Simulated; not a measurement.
Computed with DFT PBE, scalar-relativistic, plane waves, PAW. Settings: cutoff 420 eV, Γ-centred meshes spaced at most about 0.3 Å⁻¹, and about 0.25 Å⁻¹ or finer for metals (2π included), Gaussian smearing. No spin polarisation.

Each guess is relaxed in cell and atoms at zero pressure, on a coarse mesh first where it starts far from rest and then on a converged one. The steps can't lower the symmetry of the start, but it can rise. Energies are static (0 K, no zero-point motion).

Two unrelaxed guesses for Mo5Ru:

A.

```xyz
6
Lattice="2.8986 0.0000 0.0000 -1.4493 2.5102 0.0000 0.0000 0.0000 14.2001" Properties=species:S:1:pos:R:3 pbc="T T T"
Mo    0.0000    1.6735   11.8333
Mo    1.4493    0.8367    9.4668
Mo    0.0000    0.0000    7.1000
Mo    0.0000    1.6735    4.7333
Mo    1.4493    0.8367    2.3667
Ru    0.0000    0.0000    0.0000
```

B.

```xyz
6
Lattice="2.8986 0.0000 0.0000 0.0000 2.8986 0.0000 0.0000 0.0000 12.2976" Properties=species:S:1:pos:R:3 pbc="T T T"
Mo    0.0000    0.0000    8.1984
Mo    1.4493    1.4493   10.2480
Mo    0.0000    0.0000    0.0000
Mo    1.4493    1.4493    2.0496
Mo    0.0000    0.0000    4.0992
Ru    1.4493    1.4493    6.1488
```

Question: Do they relax into the same structure? If not, which is lower?

Answer: No. B ends lower, by 78 meV/atom. A: P-3m1 at 17.2 Å³/atom → P-3m1 at 15.7 Å³/atom; B: P4/mmm at 17.2 Å³/atom → P4/mmm at 15.7 Å³/atom. Counting all near atoms (those within 1.25 times the shortest distance at each site; a plus sign parts nearer from farther groups; a slash parts the counts of unlike sites), the end of A has Mo 12, Ru 12 and the end of B has Mo 12/4+8, Ru 12. End of A. Conventional cell: a = 2.769 Å, c = 14.166 Å. Mo on a site of symmetry 3m has 3 Ru at 2.74 Å and 9 Mo at 2.77–2.92 Å; Mo on a second site of symmetry 3m has 12 Mo at 2.77–2.92 Å; Ru has 6 Mo at 2.74 Å and 6 Ru at 2.77 Å; 1 more site not described. End of B. Conventional cell: a = 2.694 Å, c = 13.008 Å. Mo on a site of symmetry 4mm has 4 Mo at 2.69 Å, 4 Ru at 2.72 Å and 4 Mo at 2.97 Å; Mo on a second site of symmetry 4mm has 4 Mo at 2.69 Å and 8 Mo at 2.97–2.98 Å; Ru is surrounded by 4 Ru at 2.69 Å and 8 Mo at 2.72 Å; 1 more site not described.

Ends held by symmetry can be saddle points. Even the lowest of the cells shown lies +0.24 eV/atom against the elements. Some candidate types were left out of the draw beforehand, so a known form may be missing.
